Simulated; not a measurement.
Theory: DFT PBE, scalar-relativistic, plane waves, PAW. Cutoff 420 eV, Γ-centred meshes of about 0.25 Å⁻¹ or finer for metals and 0.3 Å⁻¹ for insulators (2π included), Gaussian smearing. Collinear spin where magnetic atoms keep a moment.

These are static total energies at zero pressure.

Two relaxed structures of Li2RuBr3:

A. (ferromagnetic moments up to 1.8 μB)

```xyz
6
Lattice="3.7106 0.0000 0.0000 0.0000 3.7106 0.0000 0.0000 0.0000 10.8534" Properties=species:S:1:pos:R:3 pbc="T T T"
Li    1.8553    0.0000    6.5588
Li    0.0000    1.8553    4.2946
Ru    1.8553    1.8553    0.0000
Br    1.8553    0.0000    3.9213
Br    0.0000    1.8553    6.9320
Br    0.0000    0.0000    0.0000
```

B. (ferromagnetic moments up to 0.5 μB)

```xyz
6
Lattice="4.6300 0.0000 0.0000 0.0000 4.6300 0.0000 0.0000 0.0000 7.1968" Properties=species:S:1:pos:R:3 pbc="T T T"
Li    0.0000    2.3150    1.4758
Li    2.3150    0.0000    5.7209
Ru    2.3150    2.3150    3.5984
Br    0.0000    2.3150    4.3516
Br    2.3150    0.0000    2.8452
Br    0.0000    0.0000    0.0000
```

Problem. Which is lower in energy, and by how much?

Solution. A is lower, by 11 meV/atom. A has space group P-4m2 (No. 115), 24.9 Å³/atom and no gap on its mesh; B has space group P-4m2 (No. 115), 25.7 Å³/atom and no gap. Counting Br atoms around Li and Ru (those within 1.25 times the shortest such distance or 1.15 times the sum of covalent radii), A has Li 5, Ru 4 and B has Li 3, Ru 4. Both come from trial cells of a structure search, whose lowest cell (P-3m1, 21.0 Å³/atom) lies 49 meV/atom below the lower of the two.

The k mesh leaves some 4 meV/atom of noise in the energy of each metallic cell. No dispersion correction is applied, so the spacing and binding between layers, chains or molecules are poorly described (P-4m2 at 24.9 Å³/atom), and this can change margins and order among such cells. The magnetic state reached may not be the lowest. Cells relaxed within their symmetry can be saddle points. Some structure types and database cells were kept out of the candidates from the start, so a known form may be missing.

Time and hardware: 3 of the runs behind this (PBE cell relaxation; inputs of 6 atoms) took 45 to 84 s of wall time each, on one thread of AMD EPYC 9R45 (Zen 5). Launch command: `dft run input.yaml --threads 1 --pin off --max-ram 2560MiB --backend cpu --events-out ev --progress --plain --runs-dir out`. The hosts were shared with other jobs. The program was a development build.
